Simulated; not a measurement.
**K2Te: a single-point run**

The task is a single-point run on K2Te. The structure is shown as the input types it.

Method: density functional or hybrid calculation with the settings of its input, plane waves (as first typed).

### 1 Starting point

It takes space group Fm-3m (No. 225, cubic). The conventional cell has a = 8.182 Å, b = 8.182 Å, c = 8.182 Å, α = 90.00°, β = 90.00°, γ = 90.00°. Around K (site symmetry -43m) lie 4 Te at 3.54 Å. Te (site symmetry m-3m) is surrounded by 8 K at 3.54 Å.

Structure file:

```
K Te
1.0
     0.00000    4.09087    4.09087
     4.09087    0.00000    4.09087
     4.09087    4.09087    0.00000
K Te
2 1
Direct
  0.25000 0.25000 0.25000
  0.75000 0.75000 0.75000
  0.00000 0.00000 0.00000
```

### 2 Input and run

input.yaml

```yaml
crystal:
  lattice:
    - [0.0, 4.0908710081, 4.0908710081]
    - [4.0908710081, 0.0, 4.0908710081]
    - [4.0908710081, 4.0908710081, 0.0]
  atoms:
    - { symbol: K, position: [0.25, 0.25, 0.25] }
    - { symbol: K, position: [0.75, 0.75, 0.75] }
    - { symbol: Te, position: [0.0, 0.0, 0.0] }
kpoints:
  mp_grid: { grid: [4, 4, 4] }
hamiltonian:
  xc: pw91
scf:
  occupations: { method: fixed }
  n_extra_bands: 4
output:
  forces: true
  stress: true
  eigenvalues: true
```

Run with:

```sh
$ dft run input.yaml --threads 4 --pin off --max-ram 3686MiB --backend cpu --events-out ev --progress --plain --runs-dir out
```

Q: Will this input give a usable result? If not, why, and what should change?

The program refused the input before any cycle. It says: «line 13 column 7: hamiltonian.xc: unknown variant `pw91`, expected one of `lda`, `lda-pw`, `pw92`, `pbe`, `pbesol`, `rpbe`, `revpbe`, `blyp`, ...»

Look at the input: hamiltonian.xc is pw91. The functional or method isn't one that the program knows by that name.

Remedy: set hamiltonian.xc to pbe. Any name on the list would pass the check; a listed functional of a like name need not be the same functional.

The run behind this (3 atoms in its input) lasted 0.01 s of wall time on 4 threads (processor not recorded). The program was a development build.
